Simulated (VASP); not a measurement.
# Mg2Si in VASP: notebook

Runs on Mg2Si. Level: PBEsol. Tasks: relaxation of the atoms.

All numbers are computed with VASP 6.6.1; they aren't measurements. Logs are shortened: lines on timing, memory, paths and dates and some standing lists are left out, and cuts for length are marked.

**1. The structure**

The cell holds a slab with vacuum, 15 atoms: a = 4.472 Å, b = 4.472 Å, c = 30.431 Å, α = 90.00°, β = 90.00°, γ = 120.00°.

The cell was built by a generator and needn't be a form met in nature.

**2. Relaxation of the atoms, PBEsol**

The input, INCAR:

```
SYSTEM = Mg2Si
  PREC = Accurate
  ENCUT = 520
  EDIFF = 1E-7
  ISMEAR = 0
  SIGMA = 0.03
  LREAL = .False.
  LASPH = .True.
  NELM = 120
  ALGO = Fast
  ISIF = 2
  LWAVE = .False.
  LCHARG = .False.
  LDIPOL = .True.
  IDIPOL = 3
  DIPOL = 0.5 0.5 0.500
  GGA = PS
  IBRION = 2
  NSW = 90
  EDIFFG = -0.01
  KPAR = 4
```

The input, KPOINTS:

```
Automatic mesh
0
Gamma
  7 7 1
  0 0 0
```

The input, POSCAR:

```
Mg2Si
1.0
    4.4718705400      0.0000000000      0.0000000000
   -2.2359353200      3.8727534900      0.0000000000
    0.0000000000      0.0000000000     30.4306792200
Mg Si
10 5
Direct
    0.0000000000      0.0000000000      0.2300310100
    0.3333330000      0.6666670000      0.2900237600
    0.6666670000      0.3333330000      0.3500165000
    0.0000000000      0.0000000000      0.4100092400
    0.3333330000      0.6666670000      0.4700019900
    0.6666670000      0.3333330000      0.5299947300
    0.0000000000      0.0000000000      0.5899907600
    0.3333330000      0.6666670000      0.6499835000
    0.6666670000      0.3333330000      0.7099762400
    1.0000000000      1.0000000000      0.7699689900
    0.6666670000      0.3333330000      0.2600257400
    0.3333330000      0.6666670000      0.3800145100
    0.0000000000      0.0000000000      0.5000000000
    0.6666670000      0.3333330000      0.6199854900
    0.3333330000      0.6666670000      0.7399709700
```

Potentials or basis: VASP PAW PBE potentials, release 64 (Mg, Si).

Run with:

```sh
$ cat potpaw_PBE.64/Mg/POTCAR potpaw_PBE.64/Si/POTCAR > POTCAR
$ mpirun -np 4 vasp_std > vasp.out
```

OUTCAR:

```text
SYSTEM = Mg2Si
   PREC = Accurate
   ENCUT = 520
   EDIFF = 1E-7
   ISMEAR = 0
   LREAL = .False.
   LASPH = .True.
   NELM = 120
   ISIF = 2
   GGA = PS
   IBRION = 2
   NSW = 90
   EDIFFG = -0.01

 ion  position               nearest neighbor table
   1  0.000  0.000  0.230-  11 2.74  11 2.74  11 2.74   2 3.16   2 3.16   2 3.16
   2  0.333  0.667  0.290-  11 2.74  11 2.74  11 2.74  12 2.74   3 3.16   3 3.16   1 3.16   1 3.16
                             1 3.16   3 3.16
   3  0.667  0.333  0.350-  12 2.74  12 2.74  12 2.74  11 2.74   2 3.16   2 3.16   4 3.16   4 3.16
                             4 3.16   2 3.16
   4  0.000  0.000  0.410-  12 2.74  12 2.74  12 2.74  13 2.74   3 3.16   5 3.16   3 3.16   3 3.16
                             5 3.16   5 3.16
   5  0.333  0.667  0.470-  12 2.74  13 2.74  13 2.74  13 2.74   6 3.16   6 3.16   4 3.16   4 3.16
                             4 3.16   6 3.16
   6  0.667  0.333  0.530-  13 2.74  13 2.74  13 2.74  14 2.74   5 3.16   5 3.16   5 3.16   7 3.16
                             7 3.16   7 3.16
   7  0.000  0.000  0.590-  14 2.74  14 2.74  14 2.74  13 2.74   8 3.16   8 3.16   8 3.16   6 3.16
                             6 3.16   6 3.16
   8  0.333  0.667  0.650-  15 2.74  14 2.74  14 2.74  14 2.74   9 3.16   9 3.16   7 3.16   7 3.16
                             7 3.16   9 3.16
   9  0.667  0.333  0.710-  15 2.74  15 2.74  15 2.74  14 2.74   8 3.16   8 3.16  10 3.16  10 3.16
                            10 3.16   8 3.16
  10  0.000  0.000  0.770-  15 2.74  15 2.74  15 2.74   9 3.16   9 3.16   9 3.16
  11  0.667  0.333  0.260-   1 2.74   1 2.74   1 2.74   2 2.74   2 2.74   2 2.74   3 2.74
  12  0.333  0.667  0.380-   5 2.74   4 2.74   4 2.74   4 2.74   3 2.74   3 2.74   3 2.74   2 2.74

  13  0.000  0.000  0.500-   6 2.74   6 2.74   6 2.74   5 2.74   5 2.74   5 2.74   4 2.74   7 2.74

  14  0.667  0.333  0.620-   7 2.74   7 2.74   7 2.74   8 2.74   8 2.74   8 2.74   9 2.74   6 2.74

  15  0.333  0.667  0.740-   8 2.74   9 2.74   9 2.74   9 2.74  10 2.74  10 2.74  10 2.74

  LATTYP: Found a hexagonal cell.
 ALAT       =     4.4718705400
 C/A-ratio  =     6.8049105956

  Lattice vectors:

 A1 = (   4.4718705400,   0.0000000000,   0.0000000000)
 A2 = (  -2.2359353200,   3.8727534900,   0.0000000000)
 A3 = (   0.0000000000,   0.0000000000,  30.4306792200)

Analysis of symmetry for initial positions (statically):
=====================================================================
 Subroutine PRICEL returns:
 Original cell was already a primitive cell.

 Routine SETGRP: Setting up the symmetry group for a
 hexagonal supercell.

 Subroutine GETGRP returns: Found 12 space group operations
 (whereof 12 operations were pure point group operations)
 out of a pool of 24 trial point group operations.

The static configuration has the point symmetry D_3d.

Analysis of symmetry for dynamics (positions and initial velocities):
=====================================================================
 Subroutine PRICEL returns:
 Original cell was already a primitive cell.

 Routine SETGRP: Setting up the symmetry group for a
 hexagonal supercell.

 Subroutine GETGRP returns: Found 12 space group operations
 (whereof 12 operations were pure point group operations)
 out of a pool of 24 trial point group operations.

The dynamic configuration has the point symmetry D_3d.

 Subroutine INISYM returns: Found 12 space group operations
 (whereof 12 operations are pure point group operations),
 and found     1 'primitive' translations

----------------------------------------------------------------------------------------

                                     Primitive cell

  volume of cell :     527.0123

  direct lattice vectors                    reciprocal lattice vectors
     4.471870540  0.000000000  0.000000000     0.223620069  0.129107110  0.000000000
    -2.235935320  3.872753490  0.000000000     0.000000000  0.258214214  0.000000000
     0.000000000  0.000000000 30.430679220     0.000000000  0.000000000  0.032861573

  length of vectors
[... 64 lines left out ...]
            Coordinates               Weight
  0.000000  0.000000  0.000000      1.000000
  0.142857 -0.000000  0.000000      6.000000
  0.285714  0.000000  0.000000      6.000000
  0.428571 -0.000000  0.000000      6.000000
  0.142857  0.142857  0.000000      6.000000
  0.285714  0.142857  0.000000     12.000000
  0.428571  0.142857  0.000000      6.000000
  0.285714  0.285714  0.000000      6.000000
   k-points           NKPTS =      8   k-points in BZ     NKDIM =      8   number of bands    NBANDS=     28
   number of dos      NEDOS =    301   number of ions     NIONS =     15
   total plane-waves  NPLWV = 311040
   dimension x,y,z NGX =    36 NGY =   36 NGZ =  240
   dimension x,y,z NGXF=    72 NGYF=   72 NGZF=  480
   ions per type =              10   5
   NGX,Y,Z   is equivalent  to a cutoff of  13.38, 13.38, 13.11 a.u.
   NGXF,Y,Z  is equivalent  to a cutoff of  26.77, 26.77, 26.22 a.u.
 SYSTEM =  Mg2Si
   PREC   = accura    normal or accurate (medium, high low for compatibility)
   ISTART =      0    job   : 0-new  1-cont  2-samecut
   ICHARG =      2    charge: 1-file 2-atom 10-const
   ISPIN  =      1    spin polarized calculation?
   LNONCOLLINEAR =      F non collinear calculations
   LSORBIT =      F    spin-orbit coupling
   LASPH  =      T    aspherical Exc in radial PAW
   ENCUT  =  520.0 eV  38.22 Ry    6.18 a.u.   8.31  8.31 56.58*2*pi/ulx,y,z
   NELM   =    120;   NELMIN=  2; NELMDL= -5     # of ELM steps
   EDIFF  = 0.1E-06   stopping-criterion for ELM
   LREAL  =      F    real-space projection
   EDIFFG = -.1E-01   stopping-criterion for IOM
   NSW    =     90    number of steps for IOM
   IBRION =      2    ionic relax: 0-MD 1-quasi-New 2-CG
   NFREE  =      1    steps in history (QN), initial steepest desc. (CG)
   ISIF   =      2    stress and relaxation
   ISYM   =      2    0-nonsym 1-usesym 2-fastsym
   POTIM  = 0.5000    time-step for ionic-motion
   TEBEG  =    0.0;   TEEND  =   0.0 temperature during run
   PSTRESS=    0.0 pullay stress
   NELECT =      40.0000    total number of electrons
   NUPDOWN=      -1.0000    fix difference up-down
   EMIN   =  10.00;   EMAX   =-10.00  energy-range for DOS
   EFERMI =   0.00;   METHOD = LEGACY
   ISMEAR =     0;   SIGMA  =   0.03  broadening in eV -4-tet -1-fermi 0-gaus
   EFERMI_NEDOS =   21; number of points for ismear=-14 and -15
   IALGO  =     68    algorithm
   IMIX   =      4    mixing-type and parameters
     AMIX     =   0.40;   BMIX     =  1.00
     AMIX_MAG =   1.60;   BMIX_MAG =  1.00
  volume/ion in A,a.u.               =      35.13       237.10
  Fermi-wavevector in a.u.,A,eV,Ry     =   0.693140  1.309846  6.536833  0.480444
  Thomas-Fermi vector in A             =   1.775270
   LORBIT       =      0    0 simple, 1 ext, 2 COOP (PROOUT), +10 PAW based schemes
   GGA     = PS    functional components
   LHFCALC =     F    Hartree Fock is set to
   AEXX    =    0.0000 exact exchange contribution
   IVDW    =     0    specifies the selected vdW correction
   LEPSILON=     F    determine dielectric tensor
   LRPA    =     F    only Hartree local field effects (RPA)
 conjugate gradient relaxation of ions
 non-spin polarized calculation
 RMM-DIIS sequential band-by-band and
 Gauss-broadening in eV      SIGMA  =   0.03
  energy-cutoff  :      520.00
  volume of cell :      527.01
 maximum number of plane-waves:     14253
 NGX is ok and might be reduce to    36
   NGX = 17   NGY = 17   NGZ =113

--------------------------------------- Ionic step        1  -------------------------------------------

 number of electron      39.9999999 magnetization

 Free energy of the ion-electron system (eV)
  ---------------------------------------------------
  ext. energy  EPLUGINS =         0.00000000
  ---------------------------------------------------
  free energy    TOTEN  =       -46.77194774 eV

  energy without entropy =      -46.77194774  energy(sigma->0) =      -46.77194774

------------------------ aborting loop because EDIFF is reached ----------------------------------------

  FORCE on cell =-STRESS in cart. coord.  units (eV):
  Direction    XX          YY          ZZ          XY          YZ          ZX
  --------------------------------------------------------------------------------------
  -------------------------------------------------------------------------------------
  Total       -2.1472249     -2.1472249     -0.9761669      0.0000000      0.0000000      0.0000000
  in kB       -6.5278082     -6.5278082     -2.9676585      0.0000001      0.0000000      0.0000000
  external PRESSURE =      -5.3410917 kB  Pullay stress =       0.0000000 kB
[... 128 lines left out ...]
  FREE ENERGIE OF THE ION-ELECTRON SYSTEM (eV)
  ---------------------------------------------------
  free  energy   TOTEN  =       -46.8811324663 eV

  energy  without entropy=      -46.8811324663  energy(sigma->0) =      -46.88113247

[... ionic steps 4 to 16 ...]

--------------------------------------- Ionic step       17  -------------------------------------------

 number of electron      39.9999999 magnetization

------------------------ aborting loop because EDIFF is reached ----------------------------------------
[... 93 lines left out ...]
--------------------------------------- Ionic step       19  -------------------------------------------

 number of electron      39.9999999 magnetization

 dipolmoment           0.000000      0.000000      0.000623 electrons x Angstroem

 Free energy of the ion-electron system (eV)
  ---------------------------------------------------
  ext. energy  EPLUGINS =         0.00000000
  ---------------------------------------------------
  free energy    TOTEN  =       -46.89706277 eV

  energy without entropy =      -46.89706277  energy(sigma->0) =      -46.89706277

 E-fermi :   1.0053     XC(G=0):  -5.8368

 val. band max:        0.8542657131   @ k =   0.0000   0.0000   0.0000
 cond. band min:       1.2544605405   @ k =   0.4286  -0.0000   0.0000
 fundamental gap:      0.4001948274
 Fermi energy:         1.0052851498

 k-point     1 :       0.0000    0.0000    0.0000
  band No.  band energies     occupation
      1      -8.1780      2.00000
      2      -7.9687      2.00000
      3      -7.6386      2.00000
      4      -7.2475      2.00000
      5      -6.9193      2.00000
      6      -3.5926      2.00000
[... 237 lines left out ...]
     27       3.8146      0.00000
     28       3.8384      0.00000

------------------------ aborting loop because EDIFF is reached ----------------------------------------

 vacuum level on the upper side and lower side of the slab       (xc-potential included)        -0.056        -0.062

  FORCE on cell =-STRESS in cart. coord.  units (eV):
  Direction    XX          YY          ZZ          XY          YZ          ZX
  --------------------------------------------------------------------------------------
  -------------------------------------------------------------------------------------
  Total       -1.0773838     -1.0773838     -0.0137656      0.0000000      0.0000000      0.0000000
  in kB       -3.2753694     -3.2753694     -0.0418491      0.0000000      0.0000000      0.0000000
  external PRESSURE =      -2.1975293 kB  Pullay stress =       0.0000000 kB
[... 30 lines left out ...]
  FREE ENERGIE OF THE ION-ELECTRON SYSTEM (eV)
  ---------------------------------------------------
  free  energy   TOTEN  =       -46.8970627659 eV

  energy  without entropy=      -46.8970627659  energy(sigma->0) =      -46.89706277

 reached required accuracy - stopping structural energy minimisation

 vacuum level on the upper side and lower side of the slab         4.107         4.100
```

Wall time 28 min (4 MPI ranks of AMD EPYC 7R43 (Zen 3), shared host); peak memory 0.72 GiB.

Results:

```yaml
Free_energy: -46.8971 eV
Energy_gained_by_relaxing: 8.3 meV/atom
Ionic_steps: 19
Largest_force_after_relaxing: 0.004 eV/Å
Band_gap_on_the_k_mesh: 0.40 eV, indirect (least direct gap 1.13 eV)
```

Forces in eV/Å, atoms in the order of the input:
```
Mg   0.000  0.000  0.000
Mg   0.000  0.000  0.004
Mg   0.000  0.000 -0.002
Mg   0.000  0.000 -0.001
Mg   0.000  0.000  0.001
Mg   0.000  0.000 -0.001
Mg   0.000  0.000  0.001
Mg   0.000  0.000  0.002
Mg   0.000  0.000 -0.004
Mg   0.000  0.000  0.000
Si   0.000  0.000 -0.004
Si   0.000  0.000  0.002
Si   0.000  0.000  0.000
Si   0.000  0.000 -0.002
Si   0.000  0.000  0.004
```

The path:
```tsv
step	energy change (eV)	largest force (eV/Å)	pressure (GPa)
1	0.0000	0.5503	-0.53
2	-0.0468	0.4373	-0.51
3	-0.1092	0.1640	-0.44
4	-0.1096	0.1726	-0.43
5	-0.1163	0.1094	-0.41
6	-0.1216	0.0701	-0.36
7	-0.1217	0.0733	-0.35
8	-0.1232	0.0302	-0.34
9	-0.1236	0.0232	-0.33
10	-0.1239	0.0136	-0.32
11	-0.1239	0.0239	-0.31
12	-0.1241	0.0184	-0.30
13	-0.1245	0.0228	-0.28
14	-0.1242	0.0599	-0.22
15	-0.1246	0.0331	-0.26
16	-0.1248	0.0279	-0.25
17	-0.1250	0.0122	-0.23
18	-0.1251	0.0110	-0.22
19	-0.1251	0.0036	-0.22
```

Final structure:
```cif
data_structure
_symmetry_space_group_name_H-M 'P 1'
_symmetry_Int_Tables_number 1
_cell_length_a 4.4719
_cell_length_b 4.4719
_cell_length_c 30.4307
_cell_angle_alpha 90.000
_cell_angle_beta 90.000
_cell_angle_gamma 120.000
_cell_volume 527.01
loop_
_atom_site_label
_atom_site_type_symbol
_atom_site_fract_x
_atom_site_fract_y
_atom_site_fract_z
_atom_site_occupancy
Mg1 Mg 0.00000 0.00000 0.23607 1
Mg2 Mg 0.33333 0.66667 0.29068 1
Mg3 Mg 0.66667 0.33333 0.34953 1
Mg4 Mg 0.00000 0.00000 0.41000 1
Mg5 Mg 0.33333 0.66667 0.47003 1
Mg6 Mg 0.66667 0.33333 0.52996 1
Mg7 Mg 0.00000 0.00000 0.59000 1
Mg8 Mg 0.33333 0.66667 0.65047 1
Mg9 Mg 0.66667 0.33333 0.70932 1
Mg10 Mg 0.00000 0.00000 0.76393 1
Si1 Si 0.66667 0.33333 0.25814 1
Si2 Si 0.33333 0.66667 0.38011 1
Si3 Si 0.00000 0.00000 0.50000 1
Si4 Si 0.66667 0.33333 0.61989 1
Si5 Si 0.33333 0.66667 0.74186 1
```

Caveat: the PAW data sets were made with another functional, which shifts forces and pressure a little.

**3. Relaxation of the atoms, PBEsol**

The input, INCAR:

```
PREC = Accurate ; ENCUT = 520
EDIFF = 1E-6 ; ISMEAR = 0
SIGMA = 0.03 ; LREAL = False
LASPH = True ; NELM = 120
ALGO = Normal ; ISIF = 2
LWAVE = False ; LCHARG = False
LDIPOL = True ; IDIPOL = 3
DIPOL = 0.5 0.5 0.500 ; GGA = PS
IBRION = 2 ; NSW = 90
EDIFFG = -0.01 ; KPAR = 4
```

The input, KPOINTS:

```
regular mesh
0
Gamma
  7 7 1
```

POSCAR is that of step 2.

Potentials or basis: VASP PAW PBE potentials, release 64 (Mg, Si).

Run with:

```sh
$ cat potpaw_PBE.64/Mg/POTCAR potpaw_PBE.64/Si/POTCAR > POTCAR
$ mpirun -np 4 vasp_std > vasp.out
```

It took 10 min on 4 MPI ranks of Intel Xeon Platinum 8488C (Sapphire Rapids), shared host; peak memory 0.77 GiB.

The run converged. Its results:

| Item | Value |
| --- | --- |
| Free energy | -46.8969 eV |
| Energy gained by relaxing | 8.3 meV/atom |
| Ionic steps | 15 |
| Largest force after relaxing | 0.009 eV/Å |
| Band gap on the k mesh | 0.40 eV, indirect (least direct gap 1.13 eV) |

Forces on the atoms (eV/Å):
```
Mg   0.000  0.000  0.009
Mg   0.000  0.000  0.007
Mg   0.000  0.000  0.005
Mg   0.000  0.000 -0.006
Mg   0.000  0.000 -0.001
Mg   0.000  0.000  0.001
Mg   0.000  0.000  0.006
Mg   0.000  0.000 -0.005
Mg   0.000  0.000 -0.007
Mg   0.000  0.000 -0.009
Si   0.000  0.000 -0.003
Si   0.000  0.000  0.005
Si   0.000  0.000  0.000
Si   0.000  0.000 -0.005
Si   0.000  0.000  0.003
```

Step by step:
| step | energy change (eV) | largest force (eV/Å) | pressure (GPa) |
| --- | --- | --- | --- |
| 1 | 0.0000 | 0.5503 | -0.53 |
| 2 | -0.0468 | 0.4373 | -0.51 |
| 3 | -0.1092 | 0.1639 | -0.44 |
| 4 | -0.1096 | 0.1727 | -0.43 |
| 5 | -0.1163 | 0.1094 | -0.41 |
| 6 | -0.1217 | 0.0757 | -0.35 |
| 7 | -0.1232 | 0.0311 | -0.33 |
| 8 | -0.1236 | 0.0298 | -0.32 |
| 9 | -0.1236 | 0.0299 | -0.32 |
| 10 | -0.1239 | 0.0143 | -0.32 |
| 11 | -0.1239 | 0.0254 | -0.31 |
| 12 | -0.1241 | 0.0194 | -0.30 |
| 13 | -0.1245 | 0.0237 | -0.28 |
| 14 | -0.1248 | 0.0155 | -0.27 |
| 15 | -0.1249 | 0.0086 | -0.26 |

Final structure:
```cif
data_structure
_symmetry_space_group_name_H-M 'P 1'
_symmetry_Int_Tables_number 1
_cell_length_a 4.4719
_cell_length_b 4.4719
_cell_length_c 30.4307
_cell_angle_alpha 90.000
_cell_angle_beta 90.000
_cell_angle_gamma 120.000
_cell_volume 527.01
loop_
_atom_site_label
_atom_site_type_symbol
_atom_site_fract_x
_atom_site_fract_y
_atom_site_fract_z
_atom_site_occupancy
Mg1 Mg 0.00000 0.00000 0.23570 1
Mg2 Mg 0.33333 0.66667 0.29042 1
Mg3 Mg 0.66667 0.33333 0.34930 1
Mg4 Mg 0.00000 0.00000 0.40992 1
Mg5 Mg 0.33333 0.66667 0.46998 1
Mg6 Mg 0.66667 0.33333 0.53002 1
Mg7 Mg 0.00000 0.00000 0.59008 1
Mg8 Mg 0.33333 0.66667 0.65070 1
Mg9 Mg 0.66667 0.33333 0.70958 1
Mg10 Mg 0.00000 0.00000 0.76430 1
Si1 Si 0.66667 0.33333 0.25787 1
Si2 Si 0.33333 0.66667 0.37994 1
Si3 Si 0.00000 0.00000 0.50000 1
Si4 Si 0.66667 0.33333 0.62006 1
Si5 Si 0.33333 0.66667 0.74213 1
```

Levels at points of the mesh, in eV from the valence-band top:
```csv
k point,band 16,band 17,band 18,band 19,band 20,band 21,band 22,band 23,band 24,band 25
"(0.00, 0.00, 0.00)",-0.35,-0.17,-0.17,0.00,0.00,1.40,1.44,1.62,1.77,1.91
```

Caveat: the PAW data sets were made with another functional, which shifts forces and pressure a little. A hybrid or GW would open this gap; PBEsol tends to underestimate it.
